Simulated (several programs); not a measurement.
# What each method gives for SrTe (NiAs type)

SrTe (NiAs type), relaxed with r2SCAN in the unnamed code, was computed with several methods. It is hexagonal, P6_3/mmc (No. 194); a = 4.661 Å, c = 8.107 Å in the conventional setting, 38.14 Å³ an atom. Sr is surrounded by 6 Te at 3.37 Å; Te is surrounded by 6 Sr at 3.37 Å. Simulation only: spin-unpolarised, and no claim that this is the phase found in nature.

```cif
data_structure
_symmetry_space_group_name_H-M 'P6_3/mmc'
_symmetry_Int_Tables_number 194
_cell_length_a 4.6614
_cell_length_b 4.6614
_cell_length_c 8.1068
_cell_angle_alpha 90.000
_cell_angle_beta 90.000
_cell_angle_gamma 120.000
_cell_volume 152.55
loop_
_atom_site_label
_atom_site_type_symbol
_atom_site_symmetry_multiplicity
_atom_site_Wyckoff_symbol
_atom_site_fract_x
_atom_site_fract_y
_atom_site_fract_z
_atom_site_occupancy
Sr1 Sr 2 a 0.00000 0.00000 0.00000 1
Te1 Te 2 c 0.33333 0.66667 0.25000 1
```

Gaps and times are for a single point on this cell; volume and bulk modulus come from each method's own relaxation or energy curve at fixed shape, which is too stiff where a cell has free coordinates or axes. Times are rough, from shared hosts (Arm Neoverse V1; Arm Neoverse V2; Intel Xeon Processor @ 2.50GHz), and each method has its own mesh and cell size. A dagger marks a closed or tiny gap in a crystal that DFT finds insulating: a failure of the method or a wrong SCF state. A double dagger marks a value from a curve with shape and coordinates held. PM6 (MOPAC), PM7 (MOPAC), GFN1-xTB (tblite), GFN2-xTB (tblite) treat a cluster of cells at its zone centre, which samples few k points: where these miss a band edge, the gap comes out too large for that reason alone. Gaps from k meshes are read at a limited set of points (mesh, symmetry points, PBE's band edges), so each method's own least gap may be somewhat smaller. xTB and the PM methods were fitted mostly to molecules, and can miss a solid's gap by electronvolts. Minimal bases can be far off for gaps. Times of the plane-wave ladder aren't listed, since it ran on unlike processors and cards. GLLB-SC's gap includes the derivative discontinuity. G0W0 is at finite bands, cutoff and mesh. d marks a direct gap, i an indirect one (no mark: not told apart), a dash a value that wasn't computed or didn't pass its checks.

```tsv
method	kind	gap (eV)	own volume (Å³/atom)	bulk modulus (GPa)	atoms computed	processor time
PBEsol	semilocal	–	36.58	–	4	–
PM6 (MOPAC)	semi-empirical	4.87	–	–	cluster	–
PM7 (MOPAC)	semi-empirical	7.70	–	–	cluster	–
light PBE (260 eV and a coarse mesh)	light plane-wave	1.86 i	–	–	4	2 s
GFN1-xTB (tblite)	tight binding	3.39	–	–	cluster	–
GFN2-xTB (tblite)	tight binding	0.00†	–	–	cluster	–
PBE/SZV (CP2K)	small basis	1.60 d	–	–	4	–
PBE	semilocal	1.87 i	38.40	32‡	4	–
LDA	semilocal	1.75 i	–	–	4	–
PBE/DZVP (CP2K)	small basis	2.09 i	38.61‡	32‡	4	–
r2SCAN	semilocal	2.30 i	38.14	35‡	4	–
PBE/single zeta (GPAW)	small basis	1.99 i	–	–	4	–
GLLB-SC (GPAW)	model potential	3.71	–	–	4	–
PBE+SOC	semilocal	1.60 i	–	–	4	–
HSE06	hybrid	2.63 i	–	–	4	–
PBE0	hybrid	3.29 i	–	–	4	–
G0W0@PBE (140 eV screening cutoff)	many-body	3.07	–	–	4	–
```

Against HSE06 (2.63 eV) and with closed or daggered gaps left aside, the nearest gap at the points sampled is that of r2SCAN (-0.33 eV) and the farthest that of PM7 (MOPAC) (+5.07 eV). HSE06 is only a yardstick of convenience, and nearness to it can be luck.

Volumes against r2SCAN's: PBEsol -4.1 %, PBE +0.7 %.

Only the rows marked +SOC include spin-orbit coupling.
